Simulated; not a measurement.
Trial structure of CuCl₂, not yet relaxed:

Only a and b repeat, and vacuum parts the sheet from its images along c.

```
Cu Cl
1.0
     4.62156    0.00000    0.00000
     0.00000    4.62156    0.00000
     0.00000    0.00000   14.00000
Cu Cl
1 2
Direct
  0.00000 0.00000 0.50000
  0.00000 0.50000 0.50000
  0.50000 0.00000 0.50000
```

Method: DFT PBE, scalar-relativistic, plane waves, PAW. Cutoff 420 eV; k points 4×4×1 on the computed 3-atom cell (Γ-centred); Gaussian smearing, width 0.10 eV; collinear spin from starting moments 1.0 0.0 0.0 μB.

Energies over the elements count from the elements' standard structures at the same level (Cl₂ as a molecule), with no fitted energy shifts.

Question: What does a single point on this coarse mesh give?

Answer: The largest force is 0.00 eV/Å (symmetry fixes the atoms), and the energy is −0.34 eV/atom against the elements. The shortest distance is 2.31 Å.

Question: How much does it gain on relaxing, and where does it end?

Answer: Relaxing gains under 0.1 eV/atom (the start's value is from the coarse mesh, so the gain is rough) in 8 ionic steps and ends at −0.35 eV/atom on the finer mesh. The symmetry stays p4/mmm (No. 61). The area per atom shrinks by 4.2 %, from 7.1 to 6.8 Å². The shortest distance goes from 2.31 Å (Cu–Cl) to 2.26 Å (Cu–Cl). In-plane cell: a = 4.525 Å, b = 4.525 Å, γ = 90.0°, thickness 0.00 Å between the outermost nuclei. Cu at height 0.00 Å has 4 Cl at 2.26 Å; Cl at height 0.00 Å has 2 Cu at 2.26 Å.

The last run used a 10×10×1 mesh for its 3-atom cell and Gaussian smearing of 0.10 eV. No Hubbard U is applied to the open shell of Cu. An odd number of electrons in the primitive cell allows no gap without spin; a larger cell or a magnetic state could open one. The relaxation can't lower the symmetry of the start. A structure relaxed within its symmetry needn't be a true minimum.

Wall time of the runs with 3 atoms in the input, where recorded: PBE single point, 39 s; PBE cell relaxation (2 runs), 1.8 to 2 min each. They ran on one thread of Intel Xeon Platinum 8259CL (Skylake/Cascade Lake). Launch command: `dft run input.yaml --threads 1 --pin off --max-ram 2048MiB --backend cpu --events-out ev --progress --plain --runs-dir out`. This isn't a like-for-like benchmark. The hosts were shared, and the program was a development build.
